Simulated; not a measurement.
Ti started on a Zn site next to Ti started on a Zn site in chalcopyrite ZnSiP2, 64 atoms, charge 0

All numbers come from an electronic-structure code (PAW, plane waves, no spin–orbit coupling) at the single k point (¼, ¼, ¼) without its symmetry partners. The atoms were relaxed with PBEsol in a fixed cell; other functionals are single points on those atoms unless said otherwise. The valence top and gap of the host come from the perfect supercell at Γ, which can miss a band edge that doesn't fold there, PBEsol gap 1.13 eV, HSE06 gap 1.97 eV.

Relaxed structure:

```
Zn Ti Si P
1.0
    10.70463   -0.00005   -0.00001
    -0.00005   10.70463   -0.00001
    -0.00001   -0.00001   10.44518
Zn Ti Si P
14 2 16 32
Direct
  0.00144 0.99922 0.99852
  0.99760 0.50333 0.99933
  0.50475 0.49886 0.99958
  0.00136 0.25080 0.25177
  0.00080 0.74489 0.25272
  0.50382 0.75221 0.24854
  0.25047 0.99613 0.74736
  0.24978 0.50025 0.75006
  0.74516 0.00077 0.75688
  0.75113 0.49876 0.74801
  0.25187 0.25201 0.49963
  0.24940 0.75036 0.50092
  0.74599 0.24985 0.49627
  0.75072 0.74987 0.50188
  0.48772 0.02429 0.01941
  0.49298 0.22732 0.23264
  0.99923 0.00028 0.50477
  0.00088 0.49952 0.49889
  0.50323 0.99646 0.50083
  0.50032 0.50167 0.49598
  0.24293 0.99655 0.25202
  0.25126 0.50250 0.24889
  0.76269 0.99555 0.25372
  0.75005 0.49883 0.24912
  0.24478 0.25260 0.99654
  0.24913 0.74655 0.99864
  0.76027 0.25277 0.99606
  0.75124 0.75261 0.00080
  0.00127 0.25000 0.74497
  0.99907 0.75044 0.74957
  0.50197 0.25415 0.74671
  0.50229 0.75256 0.75535
  0.13038 0.12529 0.12457
  0.13113 0.62389 0.12482
  0.65402 0.12317 0.12493
  0.63415 0.62552 0.12448
  0.12158 0.12524 0.62382
  0.11672 0.62475 0.62469
  0.61755 0.12459 0.62486
  0.61810 0.62546 0.62592
  0.36579 0.37552 0.11969
  0.36165 0.87287 0.12703
  0.87133 0.37726 0.12613
  0.87523 0.87078 0.12530
  0.36988 0.10885 0.37879
  0.37555 0.62170 0.37296
  0.87855 0.11861 0.37886
  0.87336 0.61559 0.37615
  0.12749 0.38350 0.37431
  0.11899 0.88016 0.37943
  0.61829 0.37782 0.36458
  0.62915 0.88192 0.37382
  0.11962 0.37096 0.87304
  0.12570 0.86621 0.87357
  0.62824 0.36667 0.87456
  0.61842 0.87724 0.89038
  0.38314 0.37847 0.62281
  0.38434 0.87225 0.62557
  0.88115 0.37356 0.62041
  0.87853 0.87696 0.62946
  0.36888 0.13940 0.86620
  0.37650 0.62982 0.87566
  0.87980 0.13244 0.87110
  0.87308 0.63323 0.87352
```

Chemical potentials μ are those of reference phases of the elements at zero temperature by the same functional (the usual solids, diamond for C, grey Sn, and the molecules H2, N2, O2, F2, Cl2, Br2 and S8).

| functional | E(defect) − E(host) − Σ nμ + q·E_VBM (eV) | monopole (eV) | alignment (eV) | formation energy at E_F = VBM (eV) | moment (μB) | wall time, shared host |
| --- | --- | --- | --- | --- | --- | --- |
| PBEsol | 1.43 | 0.00 | 0.00 | 1.43 | 0 (no spin) | 54 s on 7 threads of Neoverse-V2 (relaxation) |
| HSE06 | 1.62 | 0.00 | 0.00 | 1.62 | 0 (no spin) | 7.8 min on 7 threads of Neoverse-V2 |

HSE06 one-electron levels near the gap (the ten most localised at most), from the host's valence top:

| level (eV) | spin | filling | atoms sharing it | element of the atom with most weight |
| --- | --- | --- | --- | --- |
| 0.98 | both | 2.00 | 4.7 | Ti |
| 1.17 | both | 2.00 | 6.3 | Ti |
| 1.98 | both | 0.00 | 14.0 | Ti |
| 2.18 | both | 0.00 | 20.9 | spread |

The runs had no spin polarisation though PBEsol leaves holes or close levels at the Fermi level; a state of higher spin may be lower.

All elements are taken at their own reference at once; growth conditions shift these energies, within the limits that competing phases set.

One k point and a cell of this size can leave errors of several tenths of an eV in such numbers.
